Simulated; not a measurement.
input.yaml

```yaml
crystal:
  lattice:
    - [5.8345338257, 0.0, 0.0]
    - [-2.9172669128, 5.0528545123, 0.0]
    - [0.0, 0.0, 3.5854725741]
  atoms:
    - { symbol: La, position: [0.0, 1.0, 0.0] }
    - { symbol: La, position: [0.3333333333, 0.6666666667, 0.5] }
    - { symbol: La, position: [0.6666666667, 0.3333333333, 0.5] }
hamiltonian:
  xc: blyp
  pseudopotentials:
    kind: paw
    paw:
      La: "pseudopotentials/La.paw"
basis:
  ecutwfc: 420
  fft_grid_basis: typed
kpoints:
  mp_grid: { grid: [7, 7, 10], shift: [0, 0, 0] }
magnetization:
  spin_polarized: false
scf:
  occupations: { method: fermi_dirac, width: 0.1 }
  lower_state_search: "off"
output:
  stress: true
  write_density: true
  write_potential: true
  elf: true
  volumetric_format: npy
```

Output

```
Engine: dft, aarch64-unknown-linux-gnu
Pseudopotentials: kind: paw
Pseudopotential: La, paw, valence charge 11, recommended cutoff 420 eV (normal) 
Functional definition: BLYP
  parameter beta = 0.0042
  parameter a = 0.04918
  parameter b = 0.132
  parameter c = 0.2533
  parameter d = 0.349
  exchange = b88_x(beta = beta)
  correlation = lyp_c(a = a, b = b, c = c, d = d)
Crystal: 3 atoms, lattice volume = 105.703 Å³
Basis set: ecut = 420 eV, 2099 PW (Γ), exchange–correlation on 80×80×48 points (8 copies of the dense FFT grid, shifted against one another)
Bands: 21, of which v1, the nominal top of the filled ones, is band 17 counted from 1 (16 counted from 0)
Symmetry: 24 space group operations
Space group: P6/mmm (ITA 191), of the structure as read, at distance tolerance 4.7e-5 Å
k-points: 48 of 490
Non-local potential: La, projectors of the file, l = 0: 3, l = 1: 2, l = 2: 2, l = 3: 3
PAW form: soft (Blöchl's): semilocal exchange-correlation on the pseudo side does not see the compensation charge
PAW frozen core: La, regenerated for the run's functional, and the local potential with it (the file was generated under x = pbe(κ = 0.804, μ = 0.2195149727645171), c = pbe(β = 0.06672455060314922))
PAW one-centre angular grid: La, 590 points (default); XC on 64 Gauss nodes
Initial density: superposition of atomic densities (neutral atoms: chi_scale 0, normalization atom), corrected by the library's trained network
Initial wavefunctions: pseudopotential atomic-orbital guess
Functional: x = b88, c = lyp
SCF iter   1: F=—  HF=-18806.700935 eV  |F-HF|=—  |Δ(HF+E_count)|=         —  Δρ=5.41e-3  dr2=5.55e-2  ethr=1.77e-3  ⟨swp⟩=5.3  Hψ=4927  notcnv=0
SCF iter   2: F=—  HF=-18806.695763 eV  |F-HF|=—  |Δ(HF+E_count)|=   5.17e-3  Δρ=2.86e-3  dr2=1.17e-2  ethr=1.68e-4  ⟨swp⟩=3.4  Hψ=2497  notcnv=0
SCF iter   3: F=—  HF=-18806.698592 eV  |F-HF|=—  |Δ(HF+E_count)|=   2.83e-3  Δρ=1.04e-3  dr2=1.37e-3  ethr=3.55e-5  ⟨swp⟩=3.2  Hψ=1987  notcnv=0
SCF iter   4: F=—  HF=-18806.699483 eV  |F-HF|=—  |Δ(HF+E_count)|=   8.91e-4  Δρ=2.06e-4  dr2=6.58e-5  ethr=4.15e-6  ⟨swp⟩=2.9  Hψ=1965  notcnv=0
SCF iter   5: F=—  HF=-18806.699434 eV  |F-HF|=—  |Δ(HF+E_count)|=   4.90e-5  Δρ=5.32e-5  dr2=2.58e-6  ethr=1.99e-7  ⟨swp⟩=2.5  Hψ=1928  notcnv=0
SCF iter   6: F=—  HF=-18806.699438 eV  |F-HF|=—  |Δ(HF+E_count)|=   3.99e-6  Δρ=1.42e-5  dr2=2.60e-7  ethr=7.82e-9  ⟨swp⟩=2.4  Hψ=1864  notcnv=0
SCF iter   7: F=-18806.699438 eV  HF=-18806.699438 eV  |F-HF|=7.28e-12  |Δ(HF+E_count)|=   2.81e-7  Δρ=2.72e-6  dr2=1.15e-8  ethr=3.03e-10  ⟨swp⟩=12.3  Hψ=9248  notcnv=0
the search or the solves at the SCF's close seem to have found levels that the self-consistency loop had missed (the run counts 1). By its estimate they hold 7.53e-7 electrons. The energies and the density leave them out; if the run goes on with those levels, later outputs use occupations computed again with them
SCF 1 converged in 7 iterations: F = -18806.699438 eV  dr2 = 1.15e-8
SCF converged after 7 iterations
Free energy (F): -18806.699438 eV
Harris-Foulkes:  -18806.699438 eV  (|F-HF|=7.28e-12)
Internal energy: -18806.545272 eV  (E = F + TS)
E sigma→0 (E₀):  -18806.622355 eV
Entropy (-TS):   -0.154166 eV (-51.389 meV/atom)
Fermi energy:    12.201431 eV
--- Per-component energies (eV) ---
  E_band       = -97.766659
  E_kinetic    = 583.879240
  E_local      = -960.344036  (includes V_loc(G=0)·N_el)
  E_nonlocal   = 284.657788
  E_hartree    = 308.215183
  E_xc         = -410.712329
  E_vxc        = -434.453536  (∫ρ·V_xc dr)
  E_paw        = -16313.906329  (= ΣΔE_a)
  E_vpaw       = -187.937472  (= ΣTr[D̂ρ^β])
  E_aug_tail   = -0.000000  (compensation charges beyond the density's cutoff)
  E_ewald      = -2298.598339
  E_core_change = 0.263549  (= ΣΔE_core)
  E_smearing   = -0.154166  (= −TS)
  E_closure    = 0.000000  (closes the sum)
  Σ components = -18806.699438   (vs F -18806.699438, Δ=0.00e0)
--- Stress (GPa, compression-positive) ---
        4.136912      -0.000000      -0.000000
       -0.000000       4.136912      -0.000000
       -0.000000      -0.000000       3.747351
  P = ⅓ Tr σ = 4.0071 GPa (40.071 kbar)
--- Band table (eV; the first three rows and the last of 48) ---
  k-point 0: bands = ["-20.7628", "-20.4982", "-20.3972", "-4.8808", "-4.8808", "-4.5502", "-4.5502", "-3.9872", "-3.5859", "-3.5859", "-3.5099", "-3.5099", "9.2069", "10.6878", "12.6076", "12.8675", "12.8675", "12.9170", "12.9170", "13.2169", "13.6034"]
  k-point 1: bands = ["-20.7485", "-20.4926", "-20.3877", "-4.8662", "-4.8662", "-4.5214", "-4.5214", "-4.0918", "-3.7079", "-3.6877", "-3.5187", "-3.5187", "9.4336", "10.9824", "12.4569", "12.4569", "12.6969", "12.6969", "12.9100", "13.3240", "13.6209"]
  k-point 2: bands = ["-20.7101", "-20.4789", "-20.3626", "-4.8274", "-4.8274", "-4.4411", "-4.4411", "-4.3527", "-4.0141", "-3.9445", "-3.5465", "-3.5465", "10.0177", "11.7173", "11.7173", "11.7535", "12.2142", "12.2142", "13.5537", "13.5797", "13.6693"]
  k-point 47: bands = ["-20.4762", "-20.4536", "-20.4208", "-5.1865", "-4.9368", "-4.8166", "-4.4355", "-4.3311", "-4.0718", "-4.0596", "-4.0137", "-3.4942", "10.2422", "11.3308", "11.7604", "11.9191", "12.1686", "12.2814", "12.7321", "12.9307", "13.2443"]
```

The BLYP equation of state behind this (3 atoms in its input) needed 5.5 s on 2 threads (processor not recorded). The program was a development build.
